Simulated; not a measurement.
## Notes on ZrSn$_{2}$

```
CELL_PARAMETERS angstrom
2.73361 4.73474 0.00000
-2.73361 4.73474 0.00000
0.00000 0.00000 7.46540
ATOMIC_POSITIONS crystal
Zr 0.50000 0.50000 0.50000
Zr 0.50000 0.00000 0.83333
Zr 0.00000 0.50000 0.16667
Sn 0.16667 0.16667 0.50000
Sn 0.83333 0.33334 0.83333
Sn 0.66666 0.16667 0.16667
Sn 0.83333 0.83333 0.50000
Sn 0.16667 0.66666 0.83333
Sn 0.33334 0.83333 0.16667
```

Level: PBE, no spin polarisation; 420 eV; 7×7×5 Γ-centred mesh; gaussian occupations (width 0.1279 eV); the program, fixed geometry.

Q: Metal or insulator?

A: It is a metal, with about 4.2 states/eV a cell as the mean within 0.25 eV of the Fermi level, mostly Zr d (64 %) and Sn p (29 %).

Q: Where is the largest force?

A: The largest is on Sn9 (and as large on other atoms): 0.10 eV/Å, components (0.08, 0.05, 0.00). It makes 74° with the line to a nearest neighbour, Zr1 at 2.95 Å.

Q: What does the stress say?

A: The pressure is 8.0 GPa (compression positive), so with the atoms held at these fractions the cell would first expand. The principal stresses 6.2, 6.2, 11.5 GPa differ, so its shape would change too.

Q: Is it stable against the elements?

A: -0.38 eV an atom against the elements' usual phases (free molecules for gases, crystals otherwise, with no correction for O₂ or N₂), so it is bound against them; other compounds may still compete. Relaxing would lower it.

Q: Give the Bader charges.

A: Bader charges in e: Zr +1.09, Sn -0.54. In the mean Zr gives up most and Sn takes most.

Origin: a known structure type with other elements, at an estimated volume, so it need not be a known compound.

Run time: the run behind this (9 atoms in its input) needed 2.7 min of wall time on one thread (processor not recorded). The program was a development build.
